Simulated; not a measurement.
The elements of this relaxed trial crystal are hidden behind letters.

```
lattice vectors (Å)
   2.5511    0.0000    0.0000
  -1.2756    2.2093    0.0000
   0.0000    0.0000   12.5328
fractional positions
X 0.0000 0.0000 0.5000
Z 0.3333 0.6667 0.8383
Z 0.6667 0.3333 0.6754
Z 0.3333 0.6667 0.3246
Z 0.6667 0.3333 0.1617
Z 0.0000 0.0000 0.0000
Q 0.0000 0.0000 0.7578
Q 0.3333 0.6667 0.5993
Q 0.6667 0.3333 0.4007
Q 0.0000 0.0000 0.2422
Q 0.3333 0.6667 0.0808
Q 0.6667 0.3333 0.9192
```

Level of theory: DFT PBE, scalar-relativistic, plane waves, PAW. Settings of the last relaxation (12-atom cell): 420 eV, 12×12×4 k points, Gaussian smearing of 0.02 eV, no spin polarisation.

| Quantity | Value |
| --- | --- |
| Space group | P-3m1 (No. 164) |
| Conventional cell | a = 2.551 Å, c = 12.533 Å |
| Volume per atom | 5.89 Å³ |
| Density | 3.88 g/cm³ |
| Formation energy | +0.402 eV/atom |
| Gap on the 12×12×4 mesh of the 12-atom cell | 1.14 eV |

Energies are uncorrected and count from the elements' standard states at the same level.

Task: X is a p-block element of period 3, Z is a p-block element of period 2 and Q is a p-block element of period 2. Which elements are they?

Result: X = Al, Z = B, Q = N, so the formula is AlB5N6. Density times volume gives a mean mass of 3.88 × 5.89/1.6605 = 13.8 u per atom, and this set has 13.8 u. Among the elements that the hints allow, noble gases aside, only these give it. Al has 6 N at 1.93 Å; B on a site of symmetry 3m has 6 N at 1.79 Å; around N on its first site lie 6 B at 1.79–1.80 Å; 4 more sites not described.

Kohn–Sham gaps at this level usually fall short of measured ones. A structure relaxed within its symmetry needn't be a true minimum. Another cell of AlB5N6 relaxed alike, in P-6m2, lies 1.12 eV/atom lower, so this cell isn't the stable form at this level.

Wall-clock times with 12 atoms in the input, where recorded: PBE single point (2 runs), 8.9 to 36 s each; PBE cell relaxation (3 runs), 90 s to 4.4 min each. They ran on one thread of Intel Xeon at 2.5 GHz (Skylake/Cascade Lake). Launch command: `dft run input.yaml --threads 1 --pin off --max-ram 2560MiB --backend cpu --events-out ev --progress --plain --runs-dir out`. This isn't a like-for-like benchmark. The hosts were shared, so the times are rough. The program was a development build.
